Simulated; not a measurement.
Level of theory: DFT PBE, scalar-relativistic, plane waves, PAW. Cutoff 420 eV, Γ-centred meshes of about 0.25 Å⁻¹ or finer for metals and 0.3 Å⁻¹ for insulators (2π included), Gaussian smearing. No spin polarisation.

Temperature and zero-point effects are left out.

Two relaxed structures of Sb2O:

A.

```xyz
6
Lattice="2.3977 -4.0998 0.0000 2.3977 4.0998 0.0000 -2.2871 0.0000 7.9761" Properties=species:S:1:pos:R:3 pbc="T T T"
Sb    0.8790    2.6110    4.3280
Sb    0.4950    0.2815    6.0492
Sb    1.6386   -0.2815    2.0611
Sb    2.0225   -2.6110    0.3400
O     3.5839    0.1225    1.5861
O     2.4404   -0.1225    5.5741
```

B.

```xyz
6
Lattice="4.2067 0.0000 0.0000 0.0000 4.2067 0.0000 0.0000 0.0000 7.6075" Properties=species:S:1:pos:R:3 pbc="T T T"
Sb    2.1033    0.0000    1.0587
Sb    0.0000    2.1033    6.5488
Sb    2.1033    2.1033    3.8038
Sb    0.0000    0.0000    3.8038
O     0.0000    0.0000    0.0000
O     2.1033    2.1033    0.0000
```

Question: Which is lower in energy, and by how much?

Answer: B is lower, by 6 meV/atom. A has space group Cc (No. 9), 26.1 Å³/atom and no gap on its mesh; B has space group P4/nmm (No. 129), 22.4 Å³/atom and no gap. Counting O atoms around Sb (those within 1.25 times the shortest such distance or 1.15 times the sum of covalent radii, 1.27 where that leaves under three; the shortest distance is added where it exceeds 1.18 times the sum of covalent radii; a slash parts the counts of unlike sites), A has Sb 1 and B has Sb 2 from 3.8 Å/4. A holds Sb–Sb bonds in all directions (shortest 2.92 Å); B holds Sb–Sb nets (shortest 2.97 Å). The denser one is the lower, and pressure would at first widen the difference. Both come from trial cells of a structure search, whose lowest cell (P1, 25.6 Å³/atom) lies 43 meV/atom below the lower of the two.

The k mesh leaves some 4 meV/atom of noise in the energy of each metallic cell. These runs have no spin–orbit coupling, which can matter for Sb. The zero gap of P4/nmm may come from the functional, which often closes small gaps, or the cell may be a true semimetal. Cells relaxed within their symmetry can be saddle points. Some types were kept out of the candidates beforehand, so the set may lack a known form.

Run times: 3 of the runs behind this (PBE cell relaxation; inputs of 3 to 6 atoms) needed 49 s to 4 min of wall time each, on one thread of AMD EPYC 9R45 (Zen 5). Launch command: `dft run input.yaml --threads 1 --pin off --max-ram 2560MiB --backend cpu --events-out ev --progress --plain --runs-dir out`. The hosts were shared with other jobs. The program was a development build.
